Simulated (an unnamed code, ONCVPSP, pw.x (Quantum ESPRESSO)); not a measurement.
## protactinium (Pa): does the ONCV potential hold in the solid?

| Quantity | Value |
| --- | --- |
| Element | protactinium (Pa) |
| Generator | ONCVPSP 4.0.1 |
| Type | optimised norm-conserving Vanderbilt (ONCV) |
| Functional | PBE |
| Relativity | scalar-relativistic |
| Frozen core | [Xe] 4f14 5d10 |
| Valence charge | 13 |
| Reference configuration | 5f2 6s2 6p6 6d1 7s2 |
| Partial waves | 6s+7s: rc 2.90 bohr, ncon 4, nbas 8, qcut 4.1 1/bohr, 2 projectors; 6p: rc 2.90 bohr, ncon 4, nbas 8, qcut 5.1 1/bohr, 2 projectors, debl 2.6 Ha; 6d: rc 4.00 bohr, ncon 4, nbas 8, qcut 4.5 1/bohr, 1 projector; 5f: rc 2.05 bohr, ncon 5, nbas 10, qcut 9.2 1/bohr, 2 projectors, debl 1 Ha |
| Local potential | polynomial inside 1.80 bohr (lpopt 3, dvloc0 -1 Ha) |
| Core correction | polynomial model core, fcfact 0.6 |

Atomic tests: cutoffs needed: 32 Ha and 36 Ha (the cutoffs (Ha) at which the residual kinetic energy of the hardest occupied pseudo-wave falls to 1 and 0.1 mHa per electron); ghost test: no bound ghost flagged; GHOST(+) flagged for s at 41.7 eV; configuration tests: 1 of 4 tests not solved or not reliable.

Crystal test: bcc Pa in pw.x 7.5, no spin, 13³ k-points, Fermi–Dirac smearing 0.01 Ry, cutoffs 85/340 Ry. The reference is all-electron LAPW (unnamed code) with the same functional, mesh and smearing; V0 and B0 come from Birch–Murnaghan fits to the pressures at five volumes. Errors are pseudo minus all-electron; Δ is the rms difference of the E(V) curves that follow from these fits, minima aligned, over ±6 % about the mean V0. Mesh and smearing are coarse, so the numbers serve the comparison and aren't converged zero-temperature values; the lattice is a test structure that the element need not adopt.

```csv
V (Å³/atom),P all-electron (GPa),P pseudo (GPa)
23.947,4.08,4.48
24.577,1.51,1.87
25.207,-0.78,-0.43
25.837,-2.81,-2.50
26.467,-4.60,-4.31
```

All-electron: a0 = 3.683 Å (V0 = 24.98 Å³/atom), B0 = 88.9 GPa.

Pseudopotential: mean pressure error (GPa): +0.34; a0 (Å): 3.688; a0 error (%): +0.13; B0 error (%): -0.3; Δ (meV/atom): 1.9. The largest radius (4.00 bohr) exceeds half the bond length (3.02 bohr), so the spheres overlap, which is one possible source of error among others. The generator flags a localised state at positive energy (s at 42 eV). Atomic configuration tests: 1 of 4 tests not solved or not reliable.

**Question.** At the middle volume, how do free energy and pressure move when the wave cutoff is lowered (ecutrho kept at four times it)?

**Answer.**

```csv
cutoff (Ry),shift of F (meV/atom),shift of P (GPa)
38,+1897.1,-21.50
51,+369.5,-13.14
68,+8.4,-0.71
```

The run at the middle volume (84 k-points, 16 iterations) took about 29 s on one core of a shared host (Intel(R) Xeon(R) 6975P-C, 192 threads, 1512 GiB, load 37).
